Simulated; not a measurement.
The cell below belongs to a search over invented structures; it isn't taken from experiment.

Input and command of a plane-wave DFT calculation:

```yaml
crystal:
  lattice:
    - [0.0770160965, -0.0091701567, -3.7836492731]
    - [-2.8043976131, -2.9001446428, 0.0516102202]
    - [-5.5732273899, 5.7652026712, 0.1315585199]
  atoms:
    - { symbol: Si, position: [0.0110269134, 0.9889193867, 0.9922773262] }
    - { symbol: Si, position: [-0.0107669891, 1.0133462177, 0.5109420573] }
    - { symbol: O, position: [-0.0153462387, 0.2513792578, 0.8600432699] }
    - { symbol: O, position: [0.0138686508, 0.2754687561, 0.3746474537] }
    - { symbol: O, position: [0.0185602584, 0.7296180374, 0.6351198394] }
    - { symbol: O, position: [-0.017342595, 0.7412683444, 0.1269700534] }
basis:
  ecutwfc: 420
kpoints:
  mp_grid: { grid: [4, 4, 2] }
hamiltonian:
  xc: pbe
  dispersion: d3bj
scf:
  occupations: { method: gaussian, width: 0.1 }
  lower_state_search: "off"
output:
  forces: true
  stress: true
  eigenvalues: true
relax:
  adjacent_minimum: "off"
  f_tol: 0.025
  max_steps: 60
  cell: { stress_tol: 0.25 }
```

```bash
dft run input.yaml --threads 1 --pin off --max-ram 2560MiB --backend cpu --events-out ev --progress --plain --runs-dir out
```

Processor: Intel(R) Xeon(R) 6975P-C (Granite Rapids), 1 thread, on a host shared with other jobs.

Q: Estimate time, memory and problem size.

A: About 87 s, peak memory 0.43 GiB. It solves 22 bands at 20 k points (after reduction by symmetry) with about 1105 plane waves (on the last cell), in 257 SCF iterations over 35 ionic steps.
